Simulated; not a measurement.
All numbers below come from DFT PBE, scalar-relativistic, plane waves, PAW. Settings: cutoff 420 eV, Γ-centred meshes spaced at most about 0.3 Å⁻¹, and about 0.25 Å⁻¹ or finer for metals (2π included), Gaussian smearing. No spin polarisation.

These are static total energies at zero pressure.

Compare these two cells of Li3Sc, each relaxed at this level.

A.

```yaml
crystal:
  lattice:
    - [5.39518, 0.00000, 0.00000]
    - [0.00000, 5.39518, 0.00000]
    - [0.00000, 0.00000, 2.96265]
  atoms:
    - { symbol: Li, position: [0.50000, 0.00000, 0.50000] }
    - { symbol: Li, position: [0.00000, 0.50000, 0.50000] }
    - { symbol: Li, position: [0.50000, 0.50000, 0.50000] }
    - { symbol: Sc, position: [0.00000, 0.00000, 0.00000] }
```

B.

```yaml
crystal:
  lattice:
    - [4.40537, 0.00000, 0.00000]
    - [0.00000, 4.40537, 0.00000]
    - [0.00000, 0.00000, 4.40537]
  atoms:
    - { symbol: Li, position: [0.00000, 0.50000, 0.50000] }
    - { symbol: Li, position: [0.50000, 0.00000, 0.50000] }
    - { symbol: Li, position: [0.50000, 0.50000, 0.00000] }
    - { symbol: Sc, position: [0.00000, 0.00000, 0.00000] }
```

Question: Which would you expect to be lower, and how large is the difference?

Answer: They are level within the accuracy (4 meV/atom apart, with B the lower in these runs). A has space group P4/mmm (No. 123), 21.6 Å³/atom and no gap on its mesh; B has the Cu3Au (L1_2) type, space group Pm-3m (No. 221), 21.4 Å³/atom and no gap. Counting all near atoms (those within 1.25 times the shortest distance at each site; a slash parts the counts of unlike sites), A has Li 6/8, Sc 10 and B has Li 12, Sc 12. Even the lower one lies +0.25 eV/atom against the reference forms of the elements (uncorrected), so neither is stable at this level. In A, around Li on a site of symmetry mmm lie 2 Li at 2.70 Å, 2 Li at 2.96 Å and 4 Sc at 3.08 Å; around Li on a site of symmetry 4/mmm lie 4 Li at 2.70 Å and 2 Li at 2.96 Å; around Sc lie 2 Sc at 2.96 Å and 8 Li at 3.08 Å. In B, around Li lie 4 Sc at 3.12 Å and 8 Li at 3.12 Å; around Sc lie 12 Li at 3.12 Å. Both come from invented guesses. The lowest form computed isn't among them: it has the A15 type, space group Pm-3n (No. 223), 19.8 Å³/atom and lies 45 meV/atom below the best shown.

The k mesh leaves some 4 meV/atom of noise in the energy of each metallic cell. Cells relaxed within their symmetry can be saddle points. Some types were kept out of the candidates beforehand, so the set may lack a known form.
